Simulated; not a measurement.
**HfS2: rattling a relaxed structure**

It was reached by relaxing an invented guess, and it needn't be the stable form of this composition.

Computed with DFT PBE, scalar-relativistic, plane waves, PAW. Cutoff 420 eV; k points 12×12×1 on the computed 3-atom cell (Γ-centred); Gaussian smearing, width 0.02 eV; no spin polarisation.

The cell below (3 atoms, layer group p-3m1 (No. 72)) is relaxed within its symmetry. This is a two-dimensional sheet: the third axis spans vacuum and isn't periodic.

```xyz
3
Lattice="3.6518 0.0000 0.0000 -1.8259 3.1625 0.0000 0.0000 0.0000 29.9699" Properties=species:S:1:pos:R:3 pbc="T T F"
Hf    0.0000    0.0000    9.0000
S     0.0000    2.1083   10.4466
S     1.8259    1.0542    7.5534
```

For the test a repeat of it with 6 atoms (edges 7.30, 3.65 Å) was strained at random (σ = 1.5 % a component), the atoms were moved at random (σ = 0.10 Å), and all was relaxed again on a coarse 4×4×1 mesh (in the run’s order of axes) with 0.10 eV smearing, with no symmetry imposed.

These runs have no spin–orbit coupling, which can matter for Hf.

Question: What happens?

Answer: It returns, within 1 meV/atom of the unmoved cell on that mesh and with the same symmetry when read at 0.1 Å (C2/m at 0.01 Å, so small strains and shifts remain). No instability shows in this cell; modes of other wave vectors, which need another repeat, aren't tested.

Wall-clock times, where recorded: PBE single point (6 atoms), 17 s; PBE cell relaxation (2 runs, 3 to 6 atoms), 35 s to 2.9 min each. They ran on one thread of Arm Neoverse V2. The times give a sense of scale, and aren't a controlled comparison. The hosts were shared, so the times are rough. The program was a development build.
